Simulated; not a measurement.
An added Cl started as a split pair with a Rb atom in rocksalt RbCl, 65 atoms, charge +1

All numbers come from an electronic-structure code (PAW, plane waves, no spin–orbit coupling) at the single k point (¼, ¼, ¼) without its symmetry partners. The atoms were relaxed with PBEsol in a fixed cell; other functionals are single points on those atoms unless said otherwise. The valence top and gap of the host come from the perfect supercell at Γ, which can miss a band edge that doesn't fold there, PBEsol gap 4.89 eV, HSE06 gap 6.35 eV. The charge correction uses an assumed dielectric constant of 4.9.

Cell: a = 13.093 Å, b = 13.093 Å, c = 13.093 Å, α = 90.00°, β = 90.00°, γ = 90.00°.

Nearest atoms after relaxation, from the placed atom (for vacancies from the middle of the vacant sites): Cl at 2.27 Å, Cl at 2.27 Å, Rb at 3.00 Å, Rb at 3.01 Å.

Chemical potentials μ are those of reference phases of the elements at zero temperature by the same functional (the usual solids, diamond for C, grey Sn, and the molecules H2, N2, O2, F2, Cl2, Br2 and S8).

```csv
functional,E(defect) − E(host) − Σ nμ + q·E_VBM (eV),monopole (eV),alignment (eV),formation energy at E_F = VBM (eV),moment (μB),"wall time, shared host"
PBEsol,-0.53,0.32,-0.05,-0.26,0 (no spin),13 s on NVIDIA GB300 (relaxation)
```

Task: Estimate the formation energy and moment that HSE06 gives on these atoms.

Result: -0.45 eV at E_F = VBM (-0.72 eV before the monopole term 0.32 eV and the alignment -0.05 eV), moment 0 (no spin).

Task: How does the monopole term follow by hand for this cubic cell?

Result: q²·α·e²/(4πε₀)/(2εL) with the Madelung constant α = 2.837 and e²/4πε₀ = 14.40 eV·Å: 1 × 2.837 × 14.40 / (2 × 4.9 × 13.093) = 0.32 eV.

HSE06 one-electron levels near the gap (the ten most localised at most), from the host's valence top, not corrected for the charge's images:

```
level (eV)  spin  filling  atoms sharing it  element of the atom with most weight
      0.07  both     2.00              13.9                                    Cl
      0.07  both     2.00              17.7                                    Cl
      0.09  both     2.00              13.7                                    Cl
      0.10  both     2.00              11.2                                    Cl
      0.11  both     2.00              14.8                                    Cl
      0.12  both     2.00              16.3                                    Cl
      0.12  both     2.00              19.8                                spread
      0.12  both     2.00              20.0                                spread
      0.16  both     2.00              17.7                                    Cl
      3.55  both     0.00               3.2                                    Cl
```

All elements are taken at their own reference at once; growth conditions shift these energies, within the limits that competing phases set.

One k point and a cell of this size can leave errors of several tenths of an eV in such numbers.
